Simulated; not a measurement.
ZrO2: from a guess to a relaxed structure

Theory: DFT PBE, scalar-relativistic, plane waves, PAW. Cutoff 420 eV, Gaussian smearing, Γ-centred meshes. Cell and atoms relax first on a coarse mesh and then on a finer one. In between, the cell is made exact in the group found at 0.06 Å. In metals the finer mesh still leaves noise of several meV/atom or more. The steps can't lower the symmetry of their start. Collinear spin is switched on along the way, since trial moments persisted in a coarse test.

The cell of ZrO2 is invented: ordered vacancies on the anion sites of rhenium trioxide (P4/mmm, No. 123) (occupants of the shared sites, in ratio, O: 4, vacant: 2). Its size is a rough estimate.

```cif
data_structure
_symmetry_space_group_name_H-M 'P 1'
_symmetry_Int_Tables_number 1
_cell_length_a 4.1009
_cell_length_b 4.1009
_cell_length_c 8.2018
_cell_angle_alpha 90.000
_cell_angle_beta 90.000
_cell_angle_gamma 90.000
_cell_volume 137.93
loop_
_atom_site_label
_atom_site_type_symbol
_atom_site_fract_x
_atom_site_fract_y
_atom_site_fract_z
_atom_site_occupancy
Zr1 Zr 0.00000 0.00000 0.00000 1
Zr2 Zr 0.00000 0.00000 0.50000 1
O1 O 0.50000 0.00000 0.00000 1
O2 O 0.00000 0.50000 0.00000 1
O3 O 0.00000 0.00000 0.25000 1
O4 O 0.00000 0.00000 0.75000 1
```

The zero of energy is the elements' standard structures at the same level (O₂ as a molecule); no fitted shifts are applied.

Task: Where does the relaxation end?

Result: The symmetry stays P4/mmm (No. 123). The volume per atom stays near 23.1 Å³. The shortest distance goes from 2.05 Å (Zr–O) to 1.89 Å (Zr–O). The energy falls by about 0.16 eV/atom (the start's value is from the coarse mesh). Conventional cell: a = 4.116 Å, c = 8.166 Å. Zr on its first site is surrounded by 4 O at 2.06 Å and 2 O at 2.19 Å; Zr on its second site is surrounded by 2 O at 1.89 Å; around O on a site of symmetry mmm lie 2 Zr at 2.06 Å; around O on a site of symmetry 4mm lie 1 Zr at 1.89 Å and 1 Zr at 2.19 Å.

```cif
data_structure
_symmetry_space_group_name_H-M 'P4/mmm'
_symmetry_Int_Tables_number 123
_cell_length_a 4.1156
_cell_length_b 4.1156
_cell_length_c 8.1664
_cell_angle_alpha 90.000
_cell_angle_beta 90.000
_cell_angle_gamma 90.000
_cell_volume 138.33
loop_
_atom_site_label
_atom_site_type_symbol
_atom_site_symmetry_multiplicity
_atom_site_Wyckoff_symbol
_atom_site_fract_x
_atom_site_fract_y
_atom_site_fract_z
_atom_site_occupancy
Zr1 Zr 1 a 0.00000 0.00000 0.00000 1
Zr2 Zr 1 b 0.00000 0.00000 0.50000 1
O1 O 2 f 0.50000 0.00000 0.00000 1
O2 O 2 g 0.00000 0.00000 0.26837 1
```

Task: Give its energy and gap.

Result: The energy over the elements is −1.86 eV/atom and the gap on the 10×10×6 mesh of the 6-atom cell is 0 eV (a metal). The net moment per atom is 0.16 μB and the moment by site is O 0.4 (×2) μB.

It lies below the elements, which doesn't yet make it stable against other compounds or structures.

The last run used collinear spin and Gaussian smearing of 0.10 eV. The magnetic state reached may not be the lowest. Symmetry constrained the relaxation, so the result can be a saddle point. In all, the 4 runs took 6.2 min on 1 thread of Intel(R) Xeon(R) Platinum 8488C (Sapphire Rapids), with other jobs on the host. Site moments count only spheres around the atoms; the net moment includes the space between them.
